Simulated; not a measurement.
# Ni3Sn2S2: band edges up the ladder, part 2 of 3

Aim: the gap, band edges and levels at named points of Ni3Sn2S2.

DFT PBE, scalar-relativistic, plane waves, PAW. Earlier steps stand in the parts before.

**3. The relaxation**

Contents of input.yaml:

```yaml
crystal:
  lattice:
    - [2.71544258, 1.5677615, 4.43582925]
    - [-2.71544258, 1.5677615, 4.43582925]
    - [0.0, -3.13552301, 4.43582925]
  atoms:
    - { symbol: Ni, position: [0.0, 0.0, 0.5] }
    - { symbol: Ni, position: [0.5, 0.0, 0.0] }
    - { symbol: Ni, position: [0.0, 0.5, 0.0] }
    - { symbol: Sn, position: [0.5, 0.5, 0.5] }
    - { symbol: Sn, position: [0.0, 0.0, 0.0] }
    - { symbol: S, position: [0.283, 0.283, 0.283] }
    - { symbol: S, position: [0.717, 0.717, 0.717] }
basis:
  ecutwfc: 420
kpoints:
  mp_grid: { grid: [9, 9, 9] }
hamiltonian:
  xc: pbe
scf:
  occupations: { method: gaussian, width: 0.1 }
output:
  forces: true
  stress: true
  eigenvalues: true
relax:
  adjacent_minimum: "off"
  f_tol: 0.005
  max_steps: 80
  cell: { stress_tol: 0.05 }
```

The run is started by

```sh
dft run input.yaml --threads 2 --pin off --max-ram 5120MiB --backend cpu --events-out ev --progress --plain --runs-dir out
```

Standard output:

```text
Warning: RAYON_NUM_THREADS=2 ignored (pool sized by the plan → 2); use --threads N
Engine: dft, x86_64-unknown-linux-gnu
Pseudopotentials: kind: paw
Pseudopotential: Ni, paw, valence charge 18, recommended cutoff 420 eV (normal), Ni.paw
Pseudopotential: Sn, paw, valence charge 14, recommended cutoff 420 eV (normal), Sn.paw
Pseudopotential: S, paw, valence charge 6, recommended cutoff 420 eV (normal), S.paw
Functional definition: PBE
  parameter kappa = 0.804
  parameter beta = 0.06672455060314922
  exchange = pbe_x(kappa = kappa, mu = beta*pi^2/3)
  correlation = pbe_c(beta = beta)
Crystal: 7 atoms, lattice volume = 113.304 Å³
Basis set: ecut = 420 eV, 2229 PW (Γ), exchange–correlation on 80×80×80 points (8 copies of the dense FFT grid, shifted against one another)
Bands: 57, of which v1, the nominal top of the filled ones, is band 47 counted from 1 (46 counted from 0)
Symmetry: 12 space group operations
Space group: R-3m (ITA 166), of the structure as read, at distance tolerance 4.8e-5 Å
k-points: 85 of 729
Non-local potential: Ni, projectors of the file, l = 0: 3, l = 1: 2, l = 2: 3, l = 3: 1
Non-local potential: Sn, projectors of the file, l = 0: 2, l = 1: 2, l = 2: 2, l = 3: 2
Non-local potential: S, projectors of the file, l = 0: 2, l = 1: 2, l = 2: 2
PAW form: soft (Blöchl's): semilocal exchange-correlation on the pseudo side does not see the compensation charge
PAW one-centre angular grid: Ni, 590 points (default); XC on 64 Gauss nodes
PAW one-centre angular grid: Sn, 590 points (default); XC on 64 Gauss nodes
PAW one-centre angular grid: S, 110 points (default); XC on 64 Gauss nodes
Initial density: superposition of atomic densities (neutral atoms: chi_scale 0, normalization atom), corrected by the library's trained network
Initial wavefunctions: pseudopotential atomic-orbital guess
Functional: x = pbe(κ = 0.804, μ = 0.2195149727645171), c = pbe(β = 0.06672455060314922)
SCF iter   1: F=—  HF=-31374.308310 eV  |F-HF|=—  |Δ(HF+E_count)|=         —  Δρ=4.29e-3  dr2=1.07e-2  ethr=1.77e-3  ⟨swp⟩=7.3  Hψ=19178  notcnv=0  defer=28
preconditioner: auto → Kerker (q_TF=auto, 2.645 Å⁻¹)  [metal: Δε(μ)=0.018 eV  Ē_g=12.733 eV  σ=0.100 eV  W_gap=0.10  n_scr=26 (ndim 8)  ℏωp=29.2 eV  f_vac=0.000  D(μ)=4.05/eV (n_scr^D=26)]
SCF iter   2: F=—  HF=-31374.307489 eV  |F-HF|=—  |Δ(HF+E_count)|=   8.21e-4  Δρ=1.54e-3  dr2=7.40e-4  ethr=1.14e-5  ⟨swp⟩=2.0  Hψ=9472  notcnv=0  defer=36
SCF iter   3: F=—  HF=-31374.307801 eV  |F-HF|=—  |Δ(HF+E_count)|=   3.13e-4  Δρ=6.41e-4  dr2=2.87e-4  ethr=7.87e-7  ⟨swp⟩=2.0  Hψ=6128  notcnv=0  defer=36
SCF iter   4: F=—  HF=-31374.307869 eV  |F-HF|=—  |Δ(HF+E_count)|=   6.77e-5  Δρ=1.24e-4  dr2=2.54e-5  ethr=3.06e-7  ⟨swp⟩=2.1  Hψ=6674  notcnv=0  defer=36
SCF iter   5: F=—  HF=-31374.307865 eV  |F-HF|=—  |Δ(HF+E_count)|=   4.04e-6  Δρ=4.08e-5  dr2=3.20e-6  ethr=2.70e-8  ⟨swp⟩=2.4  Hψ=6622  notcnv=0  defer=36
SCF iter   6: F=—  HF=-31374.307864 eV  |F-HF|=—  |Δ(HF+E_count)|=   4.37e-7  Δρ=2.22e-5  dr2=4.12e-7  ethr=3.41e-9  ⟨swp⟩=2.0  Hψ=6605  notcnv=0  defer=36
SCF iter   7: F=-31374.307864 eV  HF=-31374.307864 eV  |F-HF|=1.13e-8  |Δ(HF+E_count)|=   7.00e-8  Δρ=4.24e-6  dr2=1.78e-8  ethr=1.06e-10  ⟨swp⟩=9.0  Hψ=21167  notcnv=0
SCF 1 converged in 7 iterations: F = -31374.307864 eV  dr2 = 1.78e-8
relax step   1: F+E_penalty+E_count = -31374.30786431 eV  Δ(F+E_penalty+E_count) = +0.000e0 eV  max|allowed force component| = 3.677e-1 eV/Å  Δτ_max = 0.0000 Å  P = +1.924 GPa  Ω = 113.304 Å³  (7 SCF iters, dr2 threshold 1.00e-7 eV, accepted)
Crystal: 7 atoms, lattice volume = 117.977 Å³
Basis set: ecut = 420 eV, 2277 PW (Γ), exchange–correlation on 80×80×80 points (8 copies of the dense FFT grid, shifted against one another)
Initial density: handed on by an earlier stage of this run
Initial wavefunctions: those handed on with the density
iter 1 solved again at ethr=1.16e-4 eV; its pass at ethr=3.10e-3 eV (dr2=1.09e-1 eV) is discarded
SCF iter   1: F=—  HF=-31374.368328 eV  |F-HF|=—  |Δ(HF+E_count)|=         —  Δρ=8.27e-3  dr2=1.09e-1  ethr=1.16e-4  ⟨swp⟩=1.3  Hψ=22252  notcnv=0
preconditioner: auto → Kerker (q_TF=auto, 2.627 Å⁻¹)  [metal: Δε(μ)=0.003 eV  Ē_g=12.567 eV  σ=0.100 eV  W_gap=0.02  n_scr=26 (ndim 8)  ℏωp=28.6 eV  f_vac=0.000  D(μ)=4.84/eV (n_scr^D=50)]
SCF iter   2: F=—  HF=-31374.359751 eV  |F-HF|=—  |Δ(HF+E_count)|=   8.58e-3  Δρ=3.62e-3  dr2=3.26e-2  ethr=1.15e-4  ⟨swp⟩=1.0  Hψ=4845  notcnv=0
SCF iter   3: F=—  HF=-31374.354802 eV  |F-HF|=—  |Δ(HF+E_count)|=   4.95e-3  Δρ=1.52e-3  dr2=4.84e-3  ethr=3.47e-5  ⟨swp⟩=1.1  Hψ=4852  notcnv=0
SCF iter   4: F=—  HF=-31374.354170 eV  |F-HF|=—  |Δ(HF+E_count)|=   6.32e-4  Δρ=5.33e-4  dr2=3.14e-4  ethr=5.15e-6  ⟨swp⟩=2.1  Hψ=5797  notcnv=0
SCF iter   5: F=—  HF=-31374.354124 eV  |F-HF|=—  |Δ(HF+E_count)|=   4.56e-5  Δρ=1.17e-4  dr2=2.20e-5  ethr=3.34e-7  ⟨swp⟩=2.2  Hψ=7892  notcnv=0
SCF iter   6: F=—  HF=-31374.354124 eV  |F-HF|=—  |Δ(HF+E_count)|=   1.46e-7  Δρ=4.02e-5  dr2=2.55e-6  ethr=2.34e-8  ⟨swp⟩=2.0  Hψ=8093  notcnv=0
SCF iter   7: F=-31374.354124 eV  HF=-31374.354124 eV  |F-HF|=1.83e-7  |Δ(HF+E_count)|=   9.94e-8  Δρ=1.75e-5  dr2=4.12e-7  ethr=7.45e-10  ⟨swp⟩=7.1  Hψ=21997  notcnv=0
SCF 2 converged in 7 iterations: F = -31374.354124 eV  dr2 = 4.12e-7
relax step   2: F+E_penalty+E_count = -31374.35412386 eV  Δ(F+E_penalty+E_count) = -4.626e-2 eV  max|allowed force component| = 1.896e-1 eV/Å  Δτ_max = 0.0464 Å  P = -0.695 GPa  Ω = 117.977 Å³  energy of the carried Pulay correction = -1.592e-3 eV  (7 SCF iters, dr2 threshold 7.00e-7 eV, accepted)
Crystal: 7 atoms, lattice volume = 117.997 Å³
Basis set: ecut = 420 eV, 2307 PW (Γ), exchange–correlation on 80×80×80 points (8 copies of the dense FFT grid, shifted against one another)
iter 1 solved again at ethr=8.54e-7 eV; its pass at ethr=3.10e-3 eV (dr2=8.03e-4 eV) is discarded
SCF iter   1: F=—  HF=-31374.365634 eV  |F-HF|=—  |Δ(HF+E_count)|=         —  Δρ=1.19e-3  dr2=7.34e-4  ethr=8.54e-7  ⟨swp⟩=2.3  Hψ=25785  notcnv=0
preconditioner: auto → Kerker (q_TF=auto, 2.627 Å⁻¹)  [metal: Δε(μ)=0.004 eV  Ē_g=12.586 eV  σ=0.100 eV  W_gap=0.02  n_scr=26 (ndim 8)  ℏωp=28.6 eV  f_vac=0.000  D(μ)=4.39/eV (n_scr^D=26)]
SCF iter   2: F=—  HF=-31374.365543 eV  |F-HF|=—  |Δ(HF+E_count)|=   9.13e-5  Δρ=6.40e-4  dr2=2.85e-4  ethr=7.81e-7  ⟨swp⟩=1.0  Hψ=4845  notcnv=0
SCF iter   3: F=—  HF=-31374.365489 eV  |F-HF|=—  |Δ(HF+E_count)|=   5.44e-5  Δρ=1.24e-4  dr2=2.14e-5  ethr=3.03e-7  ⟨swp⟩=2.7  Hψ=7650  notcnv=0
SCF iter   4: F=—  HF=-31374.365486 eV  |F-HF|=—  |Δ(HF+E_count)|=   2.85e-6  Δρ=5.03e-5  dr2=2.21e-6  ethr=2.27e-8  ⟨swp⟩=2.4  Hψ=7540  notcnv=0
iter 5 did not close the SCF: its close was put off for the readings that it lacked (scf_convergence_deferred on its scf_iter line)
SCF iter   5: F=-31374.365485 eV  HF=-31374.365486 eV  |F-HF|=3.02e-7  |Δ(HF+E_count)|=   1.83e-7  Δρ=2.01e-5  dr2=3.80e-7  ethr=2.35e-9  ⟨swp⟩=2.1  Hψ=7327  notcnv=0
SCF iter   6: F=-31374.365486 eV  HF=-31374.365486 eV  |F-HF|=2.13e-9  |Δ(HF+E_count)|=   1.57e-8  Δρ=3.45e-6  dr2=1.93e-8  ethr=4.04e-10  ⟨swp⟩=3.2  Hψ=19121  notcnv=0
SCF 3 converged in 6 iterations: F = -31374.365486 eV  dr2 = 1.93e-8
relax step   3: F+E_penalty+E_count = -31374.36548560 eV  Δ(F+E_penalty+E_count) = -1.136e-2 eV  max|allowed force component| = 1.120e-1 eV/Å  Δτ_max = 0.0045 Å  P = -0.436 GPa  Ω = 117.997 Å³  energy of the carried Pulay correction = -1.599e-3 eV  (6 SCF iters, dr2 threshold 7.00e-7 eV, accepted)
Crystal: 7 atoms, lattice volume = 117.825 Å³
Basis set: ecut = 420 eV, 2295 PW (Γ), exchange–correlation on 80×80×80 points (8 copies of the dense FFT grid, shifted against one another)
iter 1 solved again at ethr=7.60e-7 eV; its pass at ethr=3.10e-3 eV (dr2=7.14e-4 eV) is discarded
SCF iter   1: F=—  HF=-31374.369676 eV  |F-HF|=—  |Δ(HF+E_count)|=         —  Δρ=1.18e-3  dr2=6.89e-4  ethr=7.60e-7  ⟨swp⟩=2.9  Hψ=26439  notcnv=0
preconditioner: auto → Kerker (q_TF=auto, 2.627 Å⁻¹)  [metal: Δε(μ)=0.002 eV  Ē_g=12.611 eV  σ=0.100 eV  W_gap=0.01  n_scr=26 (ndim 8)  ℏωp=28.6 eV  f_vac=0.000  D(μ)=4.21/eV (n_scr^D=26)]
SCF iter   2: F=—  HF=-31374.369584 eV  |F-HF|=—  |Δ(HF+E_count)|=   9.16e-5  Δρ=6.49e-4  dr2=2.77e-4  ethr=7.33e-7  ⟨swp⟩=1.0  Hψ=4845  notcnv=0
SCF iter   3: F=—  HF=-31374.369534 eV  |F-HF|=—  |Δ(HF+E_count)|=   4.99e-5  Δρ=1.13e-4  dr2=1.60e-5  ethr=2.94e-7  ⟨swp⟩=2.7  Hψ=7273  notcnv=0
SCF iter   4: F=—  HF=-31374.369534 eV  |F-HF|=—  |Δ(HF+E_count)|=   5.51e-7  Δρ=4.30e-5  dr2=1.97e-6  ethr=1.70e-8  ⟨swp⟩=2.1  Hψ=7677  notcnv=0
iter 5 did not close the SCF: its close was put off for the readings that it lacked (scf_convergence_deferred on its scf_iter line)
SCF iter   5: F=-31374.369533 eV  HF=-31374.369534 eV  |F-HF|=2.54e-7  |Δ(HF+E_count)|=   1.52e-7  Δρ=2.07e-5  dr2=4.16e-7  ethr=2.10e-9  ⟨swp⟩=2.0  Hψ=6711  notcnv=0
SCF iter   6: F=-31374.369534 eV  HF=-31374.369534 eV  |F-HF|=2.05e-8  |Δ(HF+E_count)|=   8.35e-9  Δρ=5.03e-6  dr2=4.71e-8  ethr=4.42e-10  ⟨swp⟩=3.3  Hψ=18984  notcnv=0
SCF 4 converged in 6 iterations: F = -31374.369534 eV  dr2 = 4.71e-8
relax step   4: F+E_penalty+E_count = -31374.36953364 eV  Δ(F+E_penalty+E_count) = -4.048e-3 eV  max|allowed force component| = 1.071e-2 eV/Å  Δτ_max = 0.0064 Å  P = +0.084 GPa  Ω = 117.825 Å³  energy of the carried Pulay correction = -1.541e-3 eV  (6 SCF iters, dr2 threshold 7.00e-7 eV, accepted)
Crystal: 7 atoms, lattice volume = 117.906 Å³
iter 1 solved again at ethr=1.48e-8 eV; its pass at ethr=3.10e-3 eV (dr2=1.39e-5 eV) is discarded
SCF iter   1: F=—  HF=-31374.369547 eV  |F-HF|=—  |Δ(HF+E_count)|=         —  Δρ=1.13e-4  dr2=1.77e-5  ethr=1.48e-8  ⟨swp⟩=3.2  Hψ=23487  notcnv=0
preconditioner: auto → Kerker (q_TF=auto, 2.627 Å⁻¹)  [metal: Δε(μ)=0.004 eV  Ē_g=12.605 eV  σ=0.100 eV  W_gap=0.02  n_scr=26 (ndim 8)  ℏωp=28.6 eV  f_vac=0.000  D(μ)=4.23/eV (n_scr^D=26)]
SCF iter   2: F=—  HF=-31374.369546 eV  |F-HF|=—  |Δ(HF+E_count)|=   1.13e-6  Δρ=5.79e-5  dr2=6.20e-6  ethr=1.48e-8  ⟨swp⟩=1.0  Hψ=4845  notcnv=0
SCF iter   3: F=—  HF=-31374.369545 eV  |F-HF|=—  |Δ(HF+E_count)|=   1.06e-6  Δρ=1.78e-5  dr2=6.61e-7  ethr=6.59e-9  ⟨swp⟩=2.0  Hψ=5285  notcnv=0
SCF iter   4: F=—  HF=-31374.369545 eV  |F-HF|=—  |Δ(HF+E_count)|=   6.21e-8  Δρ=8.46e-6  dr2=7.57e-8  ethr=7.03e-10  ⟨swp⟩=2.0  Hψ=7045  notcnv=0
iter 5 did not close the SCF: its close was put off for the readings that it lacked (scf_convergence_deferred on its scf_iter line)
SCF iter   5: F=-31374.369545 eV  HF=-31374.369545 eV  |F-HF|=3.95e-9  |Δ(HF+E_count)|=   3.60e-9  Δρ=2.52e-6  dr2=9.90e-9  ethr=8.05e-11  ⟨swp⟩=2.0  Hψ=7700  notcnv=0
SCF iter   6: F=-31374.369545 eV  HF=-31374.369545 eV  |F-HF|=4.69e-10  |Δ(HF+E_count)|=  1.82e-11  Δρ=7.79e-7  dr2=1.22e-9  ethr=1.05e-11  ⟨swp⟩=2.8  Hψ=16482  notcnv=0
SCF 5 converged in 6 iterations: F = -31374.369545 eV  dr2 = 1.22e-9
relax step   5: F+E_penalty+E_count = -31374.36954454 eV  Δ(F+E_penalty+E_count) = -1.090e-5 eV  max|allowed force component| = 1.148e-3 eV/Å  Δτ_max = 0.0002 Å  P = -0.001 GPa  Ω = 117.906 Å³  energy of the carried Pulay correction = -1.569e-3 eV  (6 SCF iters, dr2 threshold 4.70e-8 eV, accepted)
Initial wavefunctions: pseudopotential atomic-orbital guess (no wavefunctions were taken with the density)
iter 1 solved again at ethr=7.00e-7 eV; its pass at ethr=3.10e-3 eV (dr2=6.58e-4 eV) is discarded
SCF iter   1: F=—  HF=-31374.368763 eV  |F-HF|=—  |Δ(HF+E_count)|=         —  Δρ=6.60e-4  dr2=1.12e-5  ethr=7.00e-7  ⟨swp⟩=3.0  Hψ=30691  notcnv=0
preconditioner: auto → Kerker (q_TF=auto, 2.627 Å⁻¹)  [metal: Δε(μ)=0.003 eV  Ē_g=12.605 eV  σ=0.100 eV  W_gap=0.02  n_scr=26 (ndim 8)  ℏωp=28.6 eV  f_vac=0.000  D(μ)=4.23/eV (n_scr^D=26)]
SCF iter   2: F=—  HF=-31374.370374 eV  |F-HF|=—  |Δ(HF+E_count)|=   1.61e-3  Δρ=3.35e-4  dr2=2.91e-6  ethr=1.19e-8  ⟨swp⟩=1.8  Hψ=5690  notcnv=0
SCF iter   3: F=—  HF=-31374.370934 eV  |F-HF|=—  |Δ(HF+E_count)|=   5.61e-4  Δρ=5.98e-6  dr2=4.32e-9  ethr=3.10e-9  ⟨swp⟩=1.1  Hψ=4852  notcnv=0
SCF iter   4: F=—  HF=-31374.370934 eV  |F-HF|=—  |Δ(HF+E_count)|=   1.46e-7  Δρ=7.93e-7  dr2=5.98e-10  ethr=4.60e-12  ⟨swp⟩=2.1  Hψ=8828  notcnv=0
SCF iter   5: F=—  HF=-31374.370934 eV  |F-HF|=—  |Δ(HF+E_count)|=  2.55e-11  Δρ=3.90e-7  dr2=1.75e-10  ethr=1.00e-12  ⟨swp⟩=2.4  Hψ=8194  notcnv=0
SCF iter   6: F=-31374.370934 eV  HF=-31374.370934 eV  |F-HF|=3.64e-12  |Δ(HF+E_count)|=  2.18e-11  Δρ=1.02e-7  dr2=9.15e-12  ethr=1.00e-12  ⟨swp⟩=4.6  Hψ=17551  notcnv=0
SCF 6 converged in 6 iterations: F = -31374.370934 eV  dr2 = 9.15e-12
relax step   6: F+E_penalty+E_count = -31374.37093422 eV  Δ(F+E_penalty+E_count) = -1.390e-3 eV  max|allowed force component| = 1.366e-3 eV/Å  Δτ_max = 0.0000 Å  P = -0.006 GPa  Ω = 117.906 Å³  stress off target by 7.90e-3 GPa  SCF on the basis re-selected at this cell (its energy is not comparable with the rows above)  (6 SCF iters)
basis re-selected at this cell: Δ(F+E_penalty+E_count) = -1.390e-3 eV, ΔP = -0.005 GPa vs the last step (what re-selecting the basis moved, of the pressure what is left beyond the Pulay correction that the steps carried, after the strain that the cell walked since its last selection, with what the two solves' SCF thresholds leave and, on support functions, any second-order correction that the steps lacked; it is no measure of the basis error at this ecutwfc). This SCF's stress stands 7.90e-3 GPa from its target on what of the cell is left free (relax.cell.stress_tol is 5.00e-2 GPa) and its largest allowed force component is 1.37e-3 eV/Å (relax.f_tol is 5.00e-3 eV/Å): within both
SCF converged after 6 iterations
Free energy (F): -31374.370934 eV
Harris-Foulkes:  -31374.370934 eV  (|F-HF|=3.64e-12)
Internal energy: -31374.349806 eV  (E = F + TS)
E sigma→0 (E₀):  -31374.360370 eV
Entropy (-TS):   -0.021129 eV (-3.018 meV/atom)
Fermi energy:    12.558648 eV
--- Per-component energies (eV) ---
  E_band       = -1212.398673
  E_kinetic    = 1441.947467
  E_local      = -16200.741714  (includes V_loc(G=0)·N_el)
  E_nonlocal   = 1912.515682
  E_hartree    = 7324.784152
  E_xc         = -1214.482120
  E_vxc        = -696.132841  (∫ρ·V_xc dr)
  E_paw        = -14375.131619  (= ΣΔE_a)
  E_vpaw       = -2319.557144  (= ΣTr[D̂ρ^β])
  E_aug_tail   = 0.001529  (compensation charges beyond the density's cutoff)
  E_ewald      = -10263.243184
  E_smearing   = -0.021129  (= −TS)
  E_closure    = -0.000000  (closes the sum)
  Σ components = -31374.370934   (vs F -31374.370934, Δ=0.00e0)
--- Forces (eV/Å), atoms counted from 1 ---
  atom   1  Ni     0.00000000     0.00000000     0.00000000
  atom   2  Ni    -0.00000000    -0.00000000    -0.00000000
  atom   3  Ni    -0.00000000     0.00000000     0.00000000
  atom   4  Sn     0.00000000     0.00000000     0.00000000
  atom   5  Sn     0.00000000     0.00000000    -0.00000000
  atom   6  S     -0.00000000     0.00000000    -0.00136625
  atom   7  S      0.00000000    -0.00000000     0.00136625
  max |Σ_I F_I| component: 2.08e-17 eV/Å
--- Stress (GPa, compression-positive) ---
       -0.005149       0.000000      -0.000000
        0.000000      -0.005149       0.000000
       -0.000000       0.000000      -0.007899
  P = ⅓ Tr σ = -0.0061 GPa (-0.061 kbar)
--- Band table (eV; the first three rows and the last of 85) ---
  k-point 0: bands = ["-90.6132", "-90.6095", "-90.6095", "-51.2995", "-51.2755", "-51.2755", "-50.9553", "-50.9345", "-50.9345", "-50.8698", "-50.8698", "-50.8551", "-9.0708", "-9.0708", "-9.0110", "-9.0110", "-9.0018", "-8.9664", "-8.9339", "-8.9339", "-8.8613", "-8.8613", "-2.0861", "-0.5509", "4.3985", "6.0154", "6.8291", "6.8641", "6.8641", "8.0899", "8.8680", "8.8680", "9.9602", "9.9645", "9.9645", "10.0768", "10.0768", "10.3962", "10.5646", "10.5646", "10.8180", "10.8180", "11.1715", "11.2456", "11.2456", "11.8492", "12.0947", "12.3060", "12.3060", "12.7209", "15.5658", "15.5658", "15.8203", "15.8203", "16.5392", "20.2934", "22.1072"]
  k-point 1: bands = ["-90.6131", "-90.6096", "-90.6095", "-51.2988", "-51.2761", "-51.2755", "-50.9547", "-50.9350", "-50.9344", "-50.8699", "-50.8695", "-50.8555", "-9.0705", "-9.0704", "-9.0102", "-9.0098", "-9.0010", "-8.9667", "-8.9346", "-8.9345", "-8.8615", "-8.8611", "-2.0386", "-0.5921", "4.3735", "5.8896", "6.7985", "6.8855", "6.8894", "8.0535", "8.7260", "8.9160", "9.7940", "9.8897", "9.9642", "10.0513", "10.1257", "10.4916", "10.5911", "10.6126", "10.8510", "10.9314", "11.1731", "11.2727", "11.2905", "11.8930", "12.1856", "12.3569", "12.5672", "12.7949", "15.2823", "15.3214", "15.9240", "16.2498", "16.6096", "20.2085", "21.5582"]
  k-point 2: bands = ["-90.6128", "-90.6099", "-90.6095", "-51.2969", "-51.2778", "-51.2754", "-50.9532", "-50.9365", "-50.9342", "-50.8702", "-50.8685", "-50.8567", "-9.0699", "-9.0695", "-9.0080", "-9.0068", "-8.9989", "-8.9675", "-8.9364", "-8.9361", "-8.8620", "-8.8606", "-1.9009", "-0.7135", "4.3187", "5.5079", "6.7655", "6.9568", "7.1100", "7.9185", "8.3859", "8.9689", "9.5999", "9.7786", "9.8885", "10.0335", "10.2004", "10.5559", "10.6872", "10.7572", "10.9297", "11.1148", "11.1723", "11.2895", "11.3902", "12.0260", "12.1867", "12.5465", "12.9429", "13.4740", "14.8235", "15.0623", "15.9497", "16.9859", "17.0427", "19.7818", "20.5940"]
  k-point 84: bands = ["-90.6131", "-90.6096", "-90.6095", "-51.2988", "-51.2761", "-51.2755", "-50.9548", "-50.9350", "-50.9344", "-50.8699", "-50.8695", "-50.8555", "-9.0672", "-9.0668", "-8.9998", "-8.9979", "-8.9956", "-8.9679", "-8.9393", "-8.9390", "-8.8644", "-8.8642", "-1.2952", "-1.2062", "3.8510", "4.7790", "6.9262", "7.0471", "7.8836", "7.9628", "8.0206", "8.6664", "8.7356", "9.7250", "9.8993", "9.9856", "9.9958", "10.4594", "10.8433", "10.8519", "11.1337", "11.1493", "11.1866", "11.7269", "11.7892", "12.2171", "12.4310", "12.5858", "13.7617", "14.8460", "15.6080", "15.6881", "15.8537", "17.8592", "18.1333", "18.9236", "19.6658"]
--- Relaxed structure (5 steps of the walk, 5 accepted, 1 SCFs on fresh bases) ---
  F+E_penalty+E_count = -31374.37093422 eV   max|allowed force component| = 1.366e-3 eV/Å   (the final SCF, on the basis selected at the relaxed cell)
  cell:  # Å, volume = 117.9064 Å³
    - [2.7808691316224383, 1.6055355400696247, 4.40134775544704]
    - [-2.7808691316224383, 1.6055355400696247, 4.40134775544704]
    - [-1.0846541815476803e-33, -3.2110710851003827, 4.401347753637305]
  atoms:
    - { symbol: Ni, position: [0.0, 0.0, 0.5] }
    - { symbol: Ni, position: [0.5, 2.7755575615628914e-17, 2.7755575615628914e-17] }
    - { symbol: Ni, position: [2.7755575615628914e-17, 0.5, 2.7755575615628914e-17] }
    - { symbol: Sn, position: [0.5, 0.5, 0.5] }
    - { symbol: Sn, position: [1.5829057859735438e-19, 1.5829057859735443e-19, 1.5829057848237858e-19] }
    - { symbol: S, position: [0.2787060701211831, 0.2787060701211831, 0.2787060701211832] }
    - { symbol: S, position: [0.7212939298788167, 0.7212939298788167, 0.7212939298788169] }
```

It took 1.8 min on 2 threads of Intel Xeon at 2.70GHz, shared host; peak memory 0.76 GiB.

Relaxation path:

| step | E - E(step 1) (eV/cell) | largest force component (eV/Å) | pressure (GPa) | volume (Å³) |
| --- | --- | --- | --- | --- |
| 1 | 0.0000 | 0.3677 | 1.92 | 113.30 |
| 2 | -0.0463 | 0.1896 | -0.70 | 117.98 |
| 3 | -0.0576 | 0.1120 | -0.44 | 118.00 |
| 4 | -0.0617 | 0.0107 | 0.08 | 117.83 |
| 5 | -0.0617 | 0.0011 | 0.00 | 117.91 |
| 6 | -0.0631 | 0.0014 | -0.01 | 117.91 |

Step 1 is the start. Step 6 repeats the geometry before it on a plane-wave basis chosen anew for that cell, so its energy need not be comparable with the rows above.

Lengths and angles in the start's conventional setting:

|  | before | after | change |
| --- | --- | --- | --- |
| a (Å) | 5.431 | 5.562 | +2.4 % |
| b (Å) | 5.431 | 5.562 | +2.4 % |
| c (Å) | 13.307 | 13.204 | -0.8 % |
| volume (Å³/atom) | 16.19 | 16.84 | +4.1 % |
| shortest distance (Å) | 2.203 | 2.183 | -0.9 % |
| space group (0.01 Å) | R-3m | R-3m | same |

Forces and stress were held to the start's 12 operations: a distortion of lower symmetry was not tested.

[end of part 2 of 3]
